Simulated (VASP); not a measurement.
# GaP (F-43m) in VASP: further runs

The runs below take GaP through relaxation of cell and atoms, with r2SCAN, PBE.

Program: VASP 6.6.1. These are calculated values, not measurements. Logs are shortened: lines on timing, memory, paths and dates and some standing lists are left out, and cuts for length are marked.

## 1. The structure

It takes space group F-43m (No. 216, cubic). Conventional cell: a = 5.451 Å, b = 5.451 Å, c = 5.451 Å, α = 90.00°, β = 90.00°, γ = 90.00°. Around Ga (site symmetry -43m) lie 4 P at 2.36 Å. P (site symmetry -43m) is surrounded by 4 Ga at 2.36 Å.

The cell was built by a generator and needn't be a form met in nature.

## 2. Relaxation of cell and atoms, r2SCAN

INCAR

```
ALGO = Normal ; EDIFF = 1E-6
EDIFFG = -0.01 ; ENCUT = 600
IBRION = 2 ; ISIF = 3
ISMEAR = 0 ; LASPH = T
LCHARG = F ; LMIXTAU = T
LREAL = F ; LWAVE = F
METAGGA = R2SCAN ; NELM = 80
NSW = 90 ; PREC = Accurate
SIGMA = 0.03
```

KPOINTS

```
k-points
0
Gamma
  8 8 8
```

POSCAR

```
GaP
1.0
    0.0000000000      2.7252500000      2.7252500000
    2.7252500000      0.0000000000      2.7252500000
    2.7252500000      2.7252500000      0.0000000000
Ga P
1 1
Direct
    0.0000000000      0.0000000000      0.0000000000
    0.2500000000      0.2500000000      0.2500000000
```

Potentials or basis: VASP PAW PBE potentials, release 64 (Ga_d, P).

Started as:

```console
$ cat potpaw_PBE.64/Ga_d/POTCAR potpaw_PBE.64/P/POTCAR > POTCAR
$ mpirun -np 1 vasp_std > vasp.out
```

OUTCAR:

```text
EDIFF = 1E-6
   EDIFFG = -0.01
   ENCUT = 600
   IBRION = 2
   ISIF = 3
   ISMEAR = 0
   LASPH = T
   LREAL = F
   METAGGA = R2SCAN
   NELM = 80
   NSW = 90
   PREC = Accurate

 ion  position               nearest neighbor table
   1  0.000  0.000  0.000-   2 2.36   2 2.36   2 2.36   2 2.36
   2  0.250  0.250  0.250-   1 2.36   1 2.36   1 2.36   1 2.36

  LATTYP: Found a face centered cubic cell.
 ALAT       =     5.4505000000

  Lattice vectors:

 A1 = (   0.0000000000,   2.7252500000,   2.7252500000)
 A2 = (   2.7252500000,   0.0000000000,   2.7252500000)
 A3 = (   2.7252500000,   2.7252500000,   0.0000000000)

Analysis of symmetry for initial positions (statically):
=====================================================================
 Subroutine PRICEL returns:
 Original cell was already a primitive cell.

 Routine SETGRP: Setting up the symmetry group for a
 face centered cubic supercell.

 Subroutine GETGRP returns: Found 24 space group operations
 (whereof 24 operations were pure point group operations)
 out of a pool of 48 trial point group operations.

The static configuration has the point symmetry T_d .

Analysis of symmetry for dynamics (positions and initial velocities):
=====================================================================
 Subroutine PRICEL returns:
 Original cell was already a primitive cell.

 Routine SETGRP: Setting up the symmetry group for a
 face centered cubic supercell.

 Subroutine GETGRP returns: Found 24 space group operations
 (whereof 24 operations were pure point group operations)
 out of a pool of 48 trial point group operations.

The dynamic configuration has the point symmetry T_d .

 Subroutine INISYM returns: Found 24 space group operations
 (whereof 24 operations are pure point group operations),
 and found     1 'primitive' translations

----------------------------------------------------------------------------------------

                                     Primitive cell

  volume of cell :      40.4808

  direct lattice vectors                    reciprocal lattice vectors
     0.000000000  2.725250000  2.725250000    -0.183469406  0.183469406  0.183469406
     2.725250000  0.000000000  2.725250000     0.183469406 -0.183469406  0.183469406
     2.725250000  2.725250000  0.000000000     0.183469406  0.183469406 -0.183469406

  length of vectors
     3.854085511  3.854085511  3.854085511     0.317778334  0.317778334  0.317778334

  position of ions in fractional coordinates (direct lattice)
     0.000000000  0.000000000  0.000000000
     0.250000000  0.250000000  0.250000000

  ion indices of the primitive-cell ions
   primitive index   ion index
                 1           1
                 2           2

----------------------------------------------------------------------------------------

 KPOINTS: k-points

Automatic generation of k-mesh.
 Grid dimensions read from file:
 generate k-points for:    8    8    8

 Generating k-lattice:

  Cartesian coordinates                     Fractional coordinates (reciprocal lattice)
    -0.022933676  0.022933676  0.022933676     0.125000000  0.000000000  0.000000000
     0.022933676 -0.022933676  0.022933676     0.000000000  0.125000000  0.000000000
     0.022933676  0.022933676 -0.022933676     0.000000000  0.000000000  0.125000000

  Length of vectors
     0.039722292  0.039722292  0.039722292

  Shift w.r.t. Gamma in fractional coordinates (k-lattice)
     0.000000000  0.000000000  0.000000000

 Subroutine IBZKPT returns following result:
 ===========================================

 Found     29 irreducible k-points:

 Following reciprocal coordinates:
            Coordinates               Weight
  0.000000  0.000000  0.000000      1.000000
  0.125000  0.000000  0.000000      8.000000
  0.250000  0.000000  0.000000      8.000000
  0.375000  0.000000  0.000000      8.000000
  0.500000  0.000000  0.000000      4.000000
  0.125000  0.125000  0.000000      6.000000
[... 16 lines left out ...]
  0.500000  0.250000  0.125000     48.000000
 -0.375000  0.250000  0.125000     24.000000
 [... further k-points ...]
   k-points           NKPTS =     29   k-points in BZ     NKDIM =     29   number of bands    NBANDS=     13
   number of dos      NEDOS =    301   number of ions     NIONS =      2
   total plane-waves  NPLWV =  32768
   dimension x,y,z NGX =    32 NGY =   32 NGZ =   32
   dimension x,y,z NGXF=    64 NGYF=   64 NGZF=   64
   ions per type =               1   1
   NGX,Y,Z   is equivalent  to a cutoff of  13.80, 13.80, 13.80 a.u.
   NGXF,Y,Z  is equivalent  to a cutoff of  27.61, 27.61, 27.61 a.u.
 SYSTEM =  unknown system
   PREC   = accura    normal or accurate (medium, high low for compatibility)
   ISTART =      0    job   : 0-new  1-cont  2-samecut
   ICHARG =      2    charge: 1-file 2-atom 10-const
   ISPIN  =      1    spin polarized calculation?
   LNONCOLLINEAR =      F non collinear calculations
   LSORBIT =      F    spin-orbit coupling
   LASPH  =      T    aspherical Exc in radial PAW
   ENCUT  =  600.0 eV  44.10 Ry    6.64 a.u.   7.70  7.70  7.70*2*pi/ulx,y,z
   NELM   =     80;   NELMIN=  2; NELMDL= -5     # of ELM steps
   EDIFF  = 0.1E-05   stopping-criterion for ELM
   LREAL  =      F    real-space projection
   EDIFFG = -.1E-01   stopping-criterion for IOM
   NSW    =     90    number of steps for IOM
   IBRION =      2    ionic relax: 0-MD 1-quasi-New 2-CG
   NFREE  =      1    steps in history (QN), initial steepest desc. (CG)
   ISIF   =      3    stress and relaxation
   ISYM   =      2    0-nonsym 1-usesym 2-fastsym
   POTIM  = 0.5000    time-step for ionic-motion
   TEBEG  =    0.0;   TEEND  =   0.0 temperature during run
   PSTRESS=    0.0 pullay stress
   NELECT =      18.0000    total number of electrons
   NUPDOWN=      -1.0000    fix difference up-down
   EMIN   =  10.00;   EMAX   =-10.00  energy-range for DOS
   EFERMI =   0.00;   METHOD = LEGACY
   ISMEAR =     0;   SIGMA  =   0.03  broadening in eV -4-tet -1-fermi 0-gaus
   EFERMI_NEDOS =   21; number of points for ismear=-14 and -15
   IALGO  =     38    algorithm
   IMIX   =      4    mixing-type and parameters
     AMIX     =   0.40;   BMIX     =  1.00
     AMIX_MAG =   1.60;   BMIX_MAG =  1.00
  volume/ion in A,a.u.               =      20.24       136.59
  Fermi-wavevector in a.u.,A,eV,Ry     =   1.249538  2.361284 21.243377  1.561344
  Thomas-Fermi vector in A             =   2.383574
   LORBIT       =      0    0 simple, 1 ext, 2 COOP (PROOUT), +10 PAW based schemes
   METAGGA = R2SCAN    functional components
   LHFCALC =     F    Hartree Fock is set to
   AEXX    =    0.0000 exact exchange contribution
   IVDW    =     0    specifies the selected vdW correction
   LEPSILON=     F    determine dielectric tensor
   LRPA    =     F    only Hartree local field effects (RPA)
 conjugate gradient relaxation of ions
 non-spin polarized calculation
 Gauss-broadening in eV      SIGMA  =   0.03
  energy-cutoff  :      600.00
  volume of cell :       40.48
 maximum number of plane-waves:      1365
   NGX = 15   NGY = 15   NGZ = 15

 number of electron      18.0000003 magnetization

 Free energy of the ion-electron system (eV)
  ---------------------------------------------------
  ext. energy  EPLUGINS =         0.00000000
  ---------------------------------------------------
  free energy    TOTEN  =       -21.46423350 eV

  energy without entropy =      -21.46423350  energy(sigma->0) =      -21.46423350

 E-fermi :   4.6290     XC(G=0): -10.5485

 val. band max:        4.4620238551   @ k =   0.0000   0.0000   0.0000
 cond. band min:       6.3644677995   @ k =   0.3750   0.3750   0.0000
 fundamental gap:      1.9024439444
 Fermi energy:         4.6289716921

 k-point     1 :       0.0000    0.0000    0.0000
  band No.  band energies     occupation
      1     -10.5281      2.00000
      2     -10.5281      2.00000
      3     -10.5281      2.00000
      4     -10.4149      2.00000
      5     -10.4149      2.00000
      6      -8.5590      2.00000
      7       4.4620      2.00000
      8       4.4620      2.00000
      9       4.4620      2.00000
     10       6.8066      0.00000
     11       8.6534      0.00000
     12       8.6534      0.00000
     13       8.6534      0.00000

 k-point     2 :       0.1250    0.0000    0.0000
  band No.  band energies     occupation
      1     -10.5443      2.00000
      2     -10.5230      2.00000
      3     -10.5230      2.00000
      4     -10.4149      2.00000
      5     -10.4149      2.00000
      6      -8.3455      2.00000
      7       2.8371      2.00000
      8       4.2237      2.00000
      9       4.2238      2.00000
     10       7.3468      0.00000
     11       9.0198      0.00000
     12       9.0199      0.00000
     13       9.3257      0.00000

 k-point     3 :       0.2500    0.0000    0.0000
  band No.  band energies     occupation
      1     -10.5789      2.00000
      2     -10.5121      2.00000
      3     -10.5121      2.00000
      4     -10.4136      2.00000
      5     -10.4136      2.00000
      6      -7.7431      2.00000
      7       0.4965      2.00000
      8       3.7719      2.00000
      9       3.7719      2.00000
     10       7.0046      0.00000
     11       9.5509      0.00000
     12       9.5510      0.00000
     13      11.3468      0.00000
[... 305 lines left out ...]
 k-point    23 :       0.5000    0.2500    0.1250
  band No.  band energies     occupation
      1     -10.6221      2.00000
      2     -10.4943      2.00000
      3     -10.4851      2.00000
      4     -10.4241      2.00000
      5     -10.4054      2.00000
      6      -6.4467      2.00000
      7      -1.4046      2.00000
      8       1.3318      2.00000
      9       2.6754      2.00000
     10       8.2920      0.00000
     11       9.2841      0.00000
     12      10.5825      0.00000
     13      12.0663      0.00000

 k-point    24 :      -0.3750    0.2500    0.1250
  band No.  band energies     occupation
      1     -10.6285      2.00000
      2     -10.4934      2.00000
      3     -10.4815      2.00000
      4     -10.4204      2.00000
      5     -10.4072      2.00000
      6      -5.9748      2.00000
      7      -2.1521      2.00000
      8       1.1738      2.00000
      9       2.4524      2.00000
     10       8.2868      0.00000
     11       9.1100      0.00000
     12      11.3844      0.00000
     13      12.8990      0.00000

 [... further k-points ...]
[... 5 lines left out ...]
  --------------------------------------------------------------------------------------
  -------------------------------------------------------------------------------------
  Total       -0.0021241     -0.0021241     -0.0021241      0.0000000      0.0000000     -0.0000000
  in kB       -0.0840707     -0.0840707     -0.0840707      0.0000000      0.0000000     -0.0000000
  external PRESSURE =      -0.0840707 kB  Pullay stress =       0.0000000 kB

 VOLUME and BASIS-vectors are now :
 -----------------------------------------------------------------------------
  energy-cutoff  :      600.00
  volume of cell :       40.48
      direct lattice vectors                 reciprocal lattice vectors
     0.000000000  2.725250000  2.725250000    -0.183469406  0.183469406  0.183469406
     2.725250000  0.000000000  2.725250000     0.183469406 -0.183469406  0.183469406
     2.725250000  2.725250000  0.000000000     0.183469406  0.183469406 -0.183469406

 POSITION                                       TOTAL-FORCE (eV/Angst)
 -----------------------------------------------------------------------------------
      0.00000      0.00000      0.00000        -0.000000      0.000000     -0.000000
      1.36262      1.36262      1.36262         0.000000     -0.000000      0.000000
 -----------------------------------------------------------------------------------
    total drift:                                0.000017      0.000017      0.000017

  FREE ENERGIE OF THE ION-ELECTRON SYSTEM (eV)
  ---------------------------------------------------
  free  energy   TOTEN  =       -21.4642335019 eV

  energy  without entropy=      -21.4642335019  energy(sigma->0) =      -21.46423350

 reached required accuracy - stopping structural energy minimisation
```

Wall time 50 s (1 thread of Intel Xeon Platinum 8488C (Sapphire Rapids), shared host); peak memory 0.18 GiB.

What came out:

- Free energy: -21.4642 eV
- Pressure after relaxing: 0.0 GPa
- Band gap on the k mesh: 1.90 eV, indirect (least direct gap 2.34 eV)

Final structure:
```xyz
2
Lattice="0.0000 2.7252 2.7252 2.7252 0.0000 2.7252 2.7252 2.7252 0.0000" Properties=species:S:1:pos:R:3 pbc="T T T"
Ga    0.0000    0.0000    0.0000
P     1.3626    1.3626    1.3626
```

Caveat: the relaxation stopped at its first step, so nothing moved; the PAW data sets were made with another functional, which shifts forces and pressure a little. r2SCAN opens gaps a little over a GGA but as a rule still falls short of measured ones.

## 3. Relaxation of cell and atoms, r2SCAN

INCAR, as its differences from that of step 2:

```diff
@@ -1,3 +1,3 @@
-ALGO = Normal ; EDIFF = 1E-6
-EDIFFG = -0.01 ; ENCUT = 600
+ALGO = Normal ; EDIFF = 1E-7
+EDIFFG = -0.005 ; ENCUT = 600
 IBRION = 2 ; ISIF = 3
```

KPOINTS is that of step 2.

POSCAR

```
GaP                                     
1.0
    0.0000000000      2.7252500000      2.7252500000
    2.7252500000      0.0000000000      2.7252500000
    2.7252500000      2.7252500000      0.0000000000
  Ga              P             
     1     1
Direct
     0.0000000000000000    0.0000000000000000    0.0000000000000000
     0.2500000000000000    0.2500000000000000    0.2500000000000000
```

Potentials or basis: VASP PAW PBE potentials, release 64 (Ga_d, P).

Started as:

```console
$ cat potpaw_PBE.64/Ga_d/POTCAR potpaw_PBE.64/P/POTCAR > POTCAR
$ mpirun -np 1 vasp_std > vasp.out
```

Wall time 65 s (1 thread of Intel Xeon Platinum 8488C (Sapphire Rapids), shared host); peak memory 0.19 GiB.

The run converged. Its results:

```yaml
Free_energy: -21.4642 eV
Pressure_after_relaxing: 0.0 GPa
Band_gap_on_the_k_mesh: 1.90 eV, indirect (least direct gap 2.34 eV)
```

Final structure:
```xyz
2
Lattice="0.0000 2.7252 2.7252 2.7252 0.0000 2.7252 2.7252 2.7252 0.0000" Properties=species:S:1:pos:R:3 pbc="T T T"
Ga    0.0000    0.0000    0.0000
P     1.3626    1.3626    1.3626
```

Levels at points of the mesh, in eV from the valence-band top:
```csv
k point,band 5,band 6,band 7,band 8,band 9,band 10,band 11,band 12,band 13
"(0.00, 0.00, 0.00)",-14.88,-13.02,0.00,0.00,0.00,2.34,4.19,4.19,4.19
"(0.50, 0.00, 0.00)",-14.87,-10.86,-6.84,-1.17,-1.17,2.04,5.06,5.06,8.83
"(0.50, 0.50, 0.00)",-14.85,-9.92,-6.96,-2.80,-2.80,1.91,2.10,11.35,11.35
```

Caveat: the relaxation stopped at its first step, so nothing moved; the PAW data sets were made with another functional, which shifts forces and pressure a little.

## 4. Relaxation of cell and atoms, PBE

INCAR

```
PREC     = Accurate       # precision mode
ENCUT    = 600            # plane-wave cutoff, eV
EDIFF    = 1E-6           # SCF threshold, eV
ISMEAR   = 0              # smearing method
SIGMA    = 0.03           # smearing width, eV
LREAL    = False          # projectors in reciprocal space
LASPH    = True           # aspherical terms in the spheres
NELM     = 80             # most SCF steps
ALGO     = Normal         # electronic algorithm
ISIF     = 3              # what is computed and relaxed
LWAVE    = False          # write WAVECAR
LCHARG   = False          # write CHGCAR
GGA      = PE             # functional
IBRION   = 2              # ionic algorithm
NSW      = 90             # ionic steps
EDIFFG   = -0.01          # ionic threshold
```

KPOINTS

```
regular mesh
0
Gamma
  8 8 8
```

POSCAR

```
GaP
1.0
    0.0000000000      2.7252500000      2.7252500000
    2.7252500000      0.0000000000      2.7252500000
    2.7252500000      2.7252500000      0.0000000000
Ga P
1 1
Direct
    0.0000000000      0.0000000000      0.0000000000
    0.2500000000      0.2500000000      0.2500000000
```

Started as:

```console
$ cat potpaw_PBE.64/Ga_d/POTCAR potpaw_PBE.64/P/POTCAR > POTCAR
$ mpirun -np 1 vasp_std > vasp.out
```

Wall time 64 s (1 thread of AMD EPYC 7R43 (Zen 3), shared host); peak memory 0.15 GiB.

Results (log left out):

```yaml
Free_energy: -9.1253 eV
Relaxed_volume: 20.86 Å³/atom
Relaxed_cell: a = 3.893 Å, b = 3.893 Å, c = 3.893 Å, α = 60.00°, β = 60.00°, γ = 60.00°
Space_group_after_relaxing_to_0.05_Å: F-43m (No. 216)
Energy_gained_by_relaxing: 4.6 meV/atom
Ionic_steps: 3
Pressure_after_relaxing: 0.1 GPa
Band_gap_on_the_k_mesh: 1.58 eV, direct
```

Step by step:
| step | energy change (eV) | largest force (eV/Å) | pressure (GPa) | volume (Å³) |
| --- | --- | --- | --- | --- |
| 1 | 0.0000 | 0.0000 | 2.42 | 40.48 |
| 2 | -0.0073 | 0.0000 | -1.04 | 42.30 |
| 3 | -0.0092 | 0.0000 | 0.05 | 41.72 |

Final structure:
```
Ga P
1.0
     0.00000    2.75282    2.75282
     2.75282    0.00000    2.75282
     2.75282    2.75282    0.00000
Ga P
1 1
Cartesian
  0.0000 0.0000 0.0000
  1.3764 1.3764 1.3764
```

Levels at points of the mesh, in eV from the valence-band top:
```tsv
k point	band 7	band 8	band 9	band 10	band 11	band 12
(0.00, 0.00, 0.00)	0.00	0.00	0.00	1.58	3.90	3.90
(0.50, 0.00, 0.00)	-6.46	-1.07	-1.07	1.58	4.73	4.73
(0.50, 0.50, 0.00)	-6.61	-2.58	-2.58	1.72	1.85	10.37
```

A k mesh can miss the band edges. A hybrid or GW would open this gap; PBE tends to underestimate it.

## 5. Relaxation of cell and atoms, PBE

This run uses another cell than the first one, of 20.86 Å³/atom, 1.031 times its volume.

INCAR, as its differences from that of step 4:

```diff
@@ -2,3 +2,3 @@
 ENCUT    = 600            # plane-wave cutoff, eV
-EDIFF    = 1E-6           # SCF threshold, eV
+EDIFF    = 1E-7           # SCF threshold, eV
 ISMEAR   = 0              # smearing method
@@ -15,2 +15,2 @@
 NSW      = 90             # ionic steps
-EDIFFG   = -0.01          # ionic threshold
+EDIFFG   = -0.005         # ionic threshold
```

KPOINTS is that of step 4.

POSCAR

```
GaP                                     
1.0
    0.0000000000      2.7528246308      2.7528246308
    2.7528246308      0.0000000000      2.7528246308
    2.7528246308      2.7528246308      0.0000000000
  Ga              P             
     1     1
Direct
     0.0000000000000000    0.0000000000000000    0.0000000000000000
     0.2500000000000000    0.2500000000000000    0.2500000000000000
```

Started as:

```console
$ cat potpaw_PBE.64/Ga_d/POTCAR potpaw_PBE.64/P/POTCAR > POTCAR
$ mpirun -np 1 vasp_std > vasp.out
```

It took 27 s on 1 thread of AMD EPYC 7R43 (Zen 3), shared host; peak memory 0.14 GiB.

The run converged. Its results:

```yaml
Free_energy: -9.1255 eV
Pressure_after_relaxing: 0.0 GPa
Band_gap_on_the_k_mesh: 1.58 eV, direct
```

Final structure:
```xyz
2
Lattice="0.0000 2.7528 2.7528 2.7528 0.0000 2.7528 2.7528 2.7528 0.0000" Properties=species:S:1:pos:R:3 pbc="T T T"
Ga    0.0000    0.0000    0.0000
P     1.3764    1.3764    1.3764
```

Levels at points of the mesh, in eV from the valence-band top:
| k point | band 7 | band 8 | band 9 | band 10 | band 11 | band 12 |
| --- | --- | --- | --- | --- | --- | --- |
| (0.00, 0.00, 0.00) | 0.00 | 0.00 | 0.00 | 1.58 | 3.90 | 3.90 |
| (0.50, 0.00, 0.00) | -6.46 | -1.07 | -1.07 | 1.58 | 4.73 | 4.73 |
| (0.50, 0.50, 0.00) | -6.61 | -2.58 | -2.58 | 1.72 | 1.85 | 10.37 |

Caveat: the relaxation stopped at its first step, so nothing moved.
